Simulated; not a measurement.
Method: DFT PBE, scalar-relativistic, plane waves, PAW. Settings: cutoff 420 eV, Γ-centred meshes spaced at most about 0.3 Å⁻¹, and about 0.25 Å⁻¹ or finer for metals (2π included), Gaussian smearing. No spin polarisation.

These are static total energies at zero pressure.

**Question.** Which of these relaxed structures of SnGe₂P₂ is the lowest in energy?
A.

```
CELL_PARAMETERS angstrom
-2.41129 2.41129 4.31441
2.41129 -2.41129 4.31441
2.41129 2.41129 -4.31441
ATOMIC_POSITIONS crystal
Sn 0.00000 0.00000 0.00000
Ge 0.34957 0.34957 0.00000
Ge 0.65043 0.65043 0.00000
P 0.75000 0.25000 0.50000
P 0.25000 0.75000 0.50000
```

B.

```
CELL_PARAMETERS angstrom
-2.84201 2.84201 4.62114
2.84201 -2.84201 4.62114
2.84201 2.84201 -4.62114
ATOMIC_POSITIONS crystal
Sn 0.00000 0.00000 0.00000
Ge 0.50000 0.00000 0.50000
Ge 0.00000 0.50000 0.50000
P 0.75000 0.25000 0.50000
P 0.25000 0.75000 0.50000
```

**Answer.** A. The other, B, lies 0.62 eV/atom higher. Forms: A I4/mmm; B I4/mmm. A holds Ge–Ge pairs (shortest 2.60 Å); in B the shortest Ge–Ge distance is 4.02 Å. Both come from invented guesses. Even the lowest of the cells shown lies +0.22 eV/atom against the elements.

Cells relaxed within their symmetry can be saddle points. Some structure types and database cells were kept out of the candidates from the start, so a known form may be missing.
